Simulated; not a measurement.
ZrS2 as a 2H monolayer was relaxed with 5 functionals, cell and atoms free, the symmetry of the start kept (meshes: PBE 12×12×1, r2SCAN 12×12×1, PBEsol 12×12×1, LDA 12×12×1, HSE06 6×6×1). The calculation is spin-unpolarised, and the structure need not be a phase that has been made.

The PBEsol result:
```cif
data_structure
_symmetry_space_group_name_H-M 'P 1'
_symmetry_Int_Tables_number 1
_cell_length_a 3.5242
_cell_length_b 3.5242
_cell_length_c 30.9316
_cell_angle_alpha 90.000
_cell_angle_beta 90.000
_cell_angle_gamma 120.000
_cell_volume 332.69
loop_
_atom_site_label
_atom_site_type_symbol
_atom_site_fract_x
_atom_site_fract_y
_atom_site_fract_z
_atom_site_occupancy
Zr1 Zr 0.33333 0.66667 0.29097 1
S1 S 0.66667 0.33333 0.34164 1
S2 S 0.66667 0.33333 0.24029 1
```
Periodic in the plane only; c spans the vacuum.

In-plane lattice: a = 3.524 Å, b = 3.524 Å, γ = 120.0°; thickness between the outer nuclei 3.14 Å. Around Zr lie 6 S at 2.57 Å; around S lie 3 Zr at 2.57 Å.

(1) What lattice does HSE06 give?

(2) What lattice does LDA give?

(3) Held at the r2SCAN cell, what mean stress do LDA and PBE find, and does its sign point to their own minimum?

Results:

(1) a = 3.567 Å; the area differs by +2.4 % from PBEsol's. Zr is surrounded by 6 S at 2.58 Å; S is surrounded by 3 Zr at 2.58 Å.

(2) a = 3.495 Å; the area differs by -1.7 % from PBEsol's. Zr is surrounded by 6 S at 2.55 Å; S is surrounded by 3 Zr at 2.55 Å.

(3) Not in every case. LDA -3.20 N/m, and its relaxed area is -4.6 % from r2SCAN's; PBE +0.07 N/m, and its relaxed area is -0.2 % from r2SCAN's. Compression counts positive, so a positive stress asks for a larger cell. For PBE the signs differ: the stress is read with the atoms held, and they move too when that functional relaxes the cell.

Run times: 7 timed runs behind this (inputs of 3 atoms) took 4.8 to 60 s of wall time each (median 8.8 s), on 2 threads of AMD EPYC 7R13 (Zen 3), plus one NVIDIA H100 GPU for 5 of the runs. Among them: LDA single point, 4.8 s on 2 threads; PBEsol relaxation, 8.5 s on one NVIDIA H100 GPU, with 2 threads; r2SCAN relaxation, 21 s on one NVIDIA H100 GPU, with 2 threads; HSE06 relaxation, 60 s on one NVIDIA H100 GPU, with 2 threads. Each time covers all that its run computed. The hosts were shared, and the program was a development build.
